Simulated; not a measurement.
The calculation used an electronic-structure code, DFT PBE, scalar-relativistic, plane waves, PAW. Settings: cutoff 420 eV, Γ-centred meshes spaced at most about 0.3 Å⁻¹, and about 0.25 Å⁻¹ or finer for metals (2π included), Gaussian smearing. No spin polarisation.

Each guess is relaxed in cell and atoms at zero pressure, on a coarse mesh first where it starts far from rest and then on a converged one. The steps can't lower the symmetry of the start, but it can rise. Energies are static (0 K, no zero-point motion).

Two unrelaxed guesses for Al2BSb3:

Guess 1.

Space group Cmc2_1 (No. 36). a = 11.776 Å, b = 6.799 Å, c = 6.457 Å, α = 90.00°, β = 90.00°, γ = 90.00°
| atom | site | symmetry | x | y | z |
| --- | --- | --- | --- | --- | --- |
| Al | 8b | 1 | 0.8333 | 0.3333 | 0.5004 |
| B | 4a | m.. | 0.0000 | 0.8333 | 0.5004 |
| Sb | 8b | 1 | 0.8333 | 0.3333 | 0.8747 |
| Sb | 4a | m.. | 0.0000 | 0.8333 | 0.8747 |

Guess 2.

Space group P3m1 (No. 156). a = 3.935 Å, b = 3.935 Å, c = 9.639 Å, α = 90.00°, β = 90.00°, γ = 120.00°
```
atom  site  symmetry       x       y       z
  Al    1a       3m. 0.0000  0.0000  0.7500
  Al    1c       3m. 0.6667  0.3333  0.0833
   B    1b       3m. 0.3333  0.6667  0.4167
  Sb    1a       3m. 0.0000  0.0000  0.0000
  Sb    1b       3m. 0.3333  0.6667  0.6667
  Sb    1c       3m. 0.6667  0.3333  0.3333
```

Task: Do they relax into the same structure? If not, which is lower?

Result: No. Guess 1 ends lower, by 91 meV/atom. Guess 1: Cmc2_1 at 21.5 Å³/atom → Cmc2_1 at 25.7 Å³/atom; Guess 2: P3m1 at 21.5 Å³/atom → P3m1 at 26.2 Å³/atom. Counting Sb atoms around Al and B (those within 1.25 times the shortest such distance or 1.15 times the sum of covalent radii; a plus sign parts nearer from farther groups), the end of guess 1 has Al 4, B 4 and the end of guess 2 has Al 4, B 1+3. End of guess 1. Conventional cell: a = 12.535 Å, b = 7.219 Å, c = 6.810 Å. Al is surrounded by 4 Sb at 2.69–2.70 Å; B is surrounded by 4 Sb at 2.30–2.35 Å; Sb on a site of symmetry 1 is surrounded by 1 B at 2.30 Å and 3 Al at 2.69 Å; 1 more site not described. End of guess 2. Conventional cell: a = 4.177 Å, c = 10.417 Å. Around Al on its first site lie 4 Sb at 2.62–2.70 Å; B has 1 Sb at 2.30 Å and 3 Sb at 2.51 Å; around Sb on its first site lie 4 Al at 2.62–2.67 Å; 3 more sites not described.

Ends held by symmetry can be saddle points. Even the lowest of the cells shown lies +0.08 eV/atom against the elements. Spin–orbit coupling, which can matter for Sb, is left out. Some structure types and database cells were kept out of the candidates from the start, so a known form may be missing.
